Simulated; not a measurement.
Orbital-resolved density of states of NbTe₂

```yaml
crystal:
  lattice:
    - [3.68290, 0.00000, 0.00000]
    - [-1.84145, 3.18949, 0.00000]
    - [0.00000, 0.00000, 7.39518]
  atoms:
    - { symbol: Nb, position: [0.00000, 0.00000, 0.00000] }
    - { symbol: Te, position: [0.33333, 0.66667, 0.24930] }
    - { symbol: Te, position: [0.66667, 0.33333, 0.75070] }
```

Atoms are numbered in the order listed.

The structure comes from a relaxation in the same program, started in the CdI2 type, and has space group P-3m1. Whether it is a known phase or the ground state wasn't checked.

Spin polarisation is left out, and whether a magnetic state lies lower isn't shown here.

No spin–orbit coupling, which matters for the heavy atoms here.

The calculation used DFT, PBE, all-electron LAPW, scalar-relativistic.

Settings: a Γ-centred 12×12×7 k mesh, Fermi–Dirac smearing of 0.03 eV, basis error target 1 meV/atom, no spin polarisation.

States per eV for one atom of each kind, in 0.4 eV bins named by their centres, from the Fermi level, projected on a minimal set of Löwdin-orthogonalised atomic shells; orbitals are real harmonics on the Cartesian axes, equal curves share a column, and empty bins are left out, as is all above 5.1 eV, near the top of the computed bands.

Nb1 4d:

```
# E all dz2 dxz=dyz dx2-y2=dxy
-11.9 0.01 0.00 0.00 0.00
-11.5 0.05 0.00 0.02 0.01
-11.1 0.24 0.00 0.09 0.03
-10.7 0.41 0.00 0.15 0.06
-10.3 0.02 0.00 0.01 0.00
-5.1 0.21 0.06 0.04 0.04
-4.7 0.34 0.12 0.06 0.05
-4.3 0.59 0.14 0.09 0.14
-3.9 0.47 0.07 0.09 0.11
-3.5 0.44 0.10 0.06 0.11
-3.1 1.14 0.35 0.16 0.24
-2.7 1.00 0.09 0.32 0.13
-2.3 1.29 0.09 0.45 0.15
-1.9 1.25 0.11 0.28 0.29
-1.5 0.63 0.16 0.11 0.13
-1.1 0.62 0.16 0.11 0.12
-0.7 0.57 0.10 0.12 0.11
-0.3 1.20 0.38 0.19 0.22
0.1 1.41 0.51 0.17 0.28
0.5 0.55 0.17 0.05 0.14
0.9 1.25 0.26 0.11 0.39
1.3 2.74 0.43 0.17 0.98
1.7 2.78 1.33 0.12 0.61
2.1 0.37 0.12 0.08 0.04
2.5 1.14 0.03 0.45 0.11
2.9 0.92 0.02 0.34 0.11
3.3 1.26 0.01 0.48 0.14
3.7 0.86 0.01 0.32 0.10
4.1 0.07 0.00 0.03 0.01
4.5 0.06 0.00 0.02 0.01
4.9 0.11 0.01 0.04 0.01
```

Te2 5p:

```
# E all pz px=py
-11.9 0.01 0.00 0.00
-11.5 0.03 0.01 0.01
-11.1 0.05 0.01 0.02
-10.7 0.04 0.01 0.01
-5.5 0.01 0.00 0.00
-5.1 0.33 0.05 0.14
-4.7 0.55 0.14 0.21
-4.3 1.24 0.35 0.44
-3.9 0.86 0.21 0.32
-3.5 0.55 0.23 0.16
-3.1 1.21 0.69 0.26
-2.7 0.96 0.42 0.27
-2.3 1.18 0.43 0.38
-1.9 1.20 0.49 0.35
-1.5 0.74 0.30 0.22
-1.1 0.46 0.16 0.15
-0.7 0.36 0.07 0.15
-0.3 0.40 0.10 0.15
0.1 0.30 0.12 0.09
0.5 0.13 0.04 0.05
0.9 0.39 0.07 0.16
1.3 0.69 0.10 0.29
1.7 0.33 0.04 0.15
2.1 0.07 0.01 0.03
2.5 0.38 0.07 0.15
2.9 0.39 0.08 0.16
3.3 0.66 0.13 0.27
3.7 0.41 0.17 0.12
4.1 0.03 0.02 0.01
4.5 0.04 0.02 0.01
4.9 0.08 0.05 0.02
```

Nb1 5s:

```
# E all
-12.3 0.14
-11.9 0.18
-11.5 0.15
-11.1 0.13
-10.7 0.07
-5.1 0.09
-4.7 0.14
-4.3 0.12
-3.9 0.06
-3.5 0.07
-3.1 0.06
-2.7 0.02
-2.3 0.03
-1.9 0.01
-1.5 0.02
-1.1 0.01
-0.3 0.01
0.1 0.01
0.5 0.01
0.9 0.03
1.3 0.02
1.7 0.10
2.1 0.01
2.5 0.04
2.9 0.06
3.3 0.11
3.7 0.08
4.1 0.02
4.5 0.11
4.9 0.25
```

Te2 5s:

```
# E all
-12.3 0.13
-11.9 0.23
-11.5 0.65
-11.1 1.12
-10.7 1.86
-10.3 0.14
-5.1 0.01
-4.7 0.03
-4.3 0.04
-3.9 0.03
-3.5 0.03
-3.1 0.06
-2.7 0.05
-2.3 0.05
-1.9 0.04
-1.5 0.03
-1.1 0.02
-0.7 0.01
-0.3 0.01
0.1 0.01
0.9 0.01
1.3 0.01
2.1 0.01
2.5 0.04
2.9 0.03
3.3 0.04
3.7 0.04
4.5 0.01
4.9 0.02
```

Timing: the run behind this (3 atoms in its input) needed 1.9 min of wall time on one thread (processor not recorded). The command was `dft run input.yaml --threads 1 --pin off --max-ram 3072MiB --backend cpu --events-out ev --progress --plain --runs-dir out`. The program was a development build.
